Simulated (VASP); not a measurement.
Runs of VASP 6.6.1 on CdO. It takes space group Pm-3m (No. 221, cubic). The conventional cell has a = 2.635 Å, b = 2.635 Å, c = 2.635 Å, α = 90.00°, β = 90.00°, γ = 90.00°. Cd (site symmetry m-3m) is surrounded by 8 O at 2.28 Å. O (site symmetry m-3m) has 8 Cd at 2.28 Å as nearest neighbours. The cell was built by a generator and needn't be a form met in nature.

```csv
cell,target pressure,gap on the mesh (eV),pressure (GPa)
relaxed to 45 GPa,45 GPa,none,45.0
relaxed to 18 GPa,18 GPa,none,18.0
relaxed to 150 GPa,150 GPa,(a),150.0
relaxed to 112.5 GPa,112.5 GPa,0.20,112.5
```

Alike in all rows: task relaxation of cell and atoms; level LDA; potentials or basis VASP PAW LDA potentials, release 64 (Cd, O); no spin polarisation; k mesh 14 × 14 × 14; cutoff (eV) 520; smearing gaussian 0.1 eV.

Problem. Estimate the missing entries.

Solution. (a) 0.57.

Caveats: the cell is relaxed towards a set pressure, so the enthalpy falls and the energy may rise.

A k mesh can miss the band edges, and the runs leave out spin-orbit coupling on Cd.

A gap of «none» marks a metal or a gap under the smearing width.

Time and hardware: 4 timed runs behind this (LDA cell relaxation; inputs of 2 atoms) took 12 to 46 s of wall time each, on one MPI rank of Intel Xeon 6975P-C (Granite Rapids). Launch command: `mpirun -np 1 vasp_std > vasp.out`. The hosts were shared with other jobs, which can slow a run.
